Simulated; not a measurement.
## LaPtS2, a known structure type with other elements, at an estimated volume

```
CELL_PARAMETERS angstrom
6.78550 0.00000 0.00000
0.00000 7.49474 0.00000
-1.07841 0.00000 7.01797
ATOMIC_POSITIONS crystal
La 0.80688 0.05472 0.19758
La 0.19312 0.55472 0.30242
La 0.19312 0.94528 0.80242
La 0.80688 0.44528 0.69758
S 0.41470 0.61840 0.71940
S 0.58530 0.11840 0.78060
S 0.58530 0.38160 0.28060
S 0.41470 0.88160 0.21940
Pt 0.41120 0.15223 0.43420
Pt 0.58880 0.65223 0.06580
Pt 0.58880 0.84777 0.56580
Pt 0.41120 0.34777 0.93420
S 0.08730 0.22810 0.50150
S 0.91270 0.72810 0.99850
S 0.91270 0.77190 0.49850
S 0.08730 0.27190 0.00150
```

Method: r2SCAN, no spin polarisation; PAW, plane waves to 500 eV, 5×4×5 Γ-centred mesh, fermi-dirac occupations (width 0.0251 eV), atoms fixed.

Task: What happens at the Fermi level?

Result: It is a metal, with about 12 states/eV a cell as the mean within 0.25 eV of the Fermi level, mostly Pt d (47 %) and S p (36 %).

Task: Which element gives electrons and which takes them?

Result: Bader charges in e: La +1.88, Pt -0.02, S -1.09 to -0.77. In the mean La gives up most and S takes most.

Task: Where is the largest force?

Result: The largest is on Pt9 (and as large on other atoms): 0.71 eV/Å, components (0.53, -0.38, 0.28). It makes 139° with the line to a nearest neighbour, S13 at 2.39 Å, pointing away from it.

Task: Is the cell too large or too small?

Result: The pressure is -3.0 GPa (compression positive), so with the atoms held at these fractions the cell would first shrink. The principal stresses -4.8, -2.8, -1.3 GPa differ, so its shape would change too.

Task: What do density and ELF say about some of the short contacts?

Result: Pt–S at 2.39 Å: least valence density 0.62 e/Å³ and ELF 0.41 there. Pt–Pt at 2.68 Å: least valence density 0.43 e/Å³ and ELF 0.26 there. La–S at 2.95 Å: least valence density 0.26 e/Å³ and ELF 0.26 there. Both are smooth PAW fields, read partly inside the augmentation spheres.

Origin: a known structure type with other elements, at an estimated volume, so it need not be a known compound. Caveats: many states at the Fermi level without spin polarisation, so a magnetic state may lie lower; f levels without a U or exact exchange are poorly placed.

Timing: the run behind this (16 atoms in its input) took 4.8 min of wall time on one thread (processor not recorded). The program was a development build.
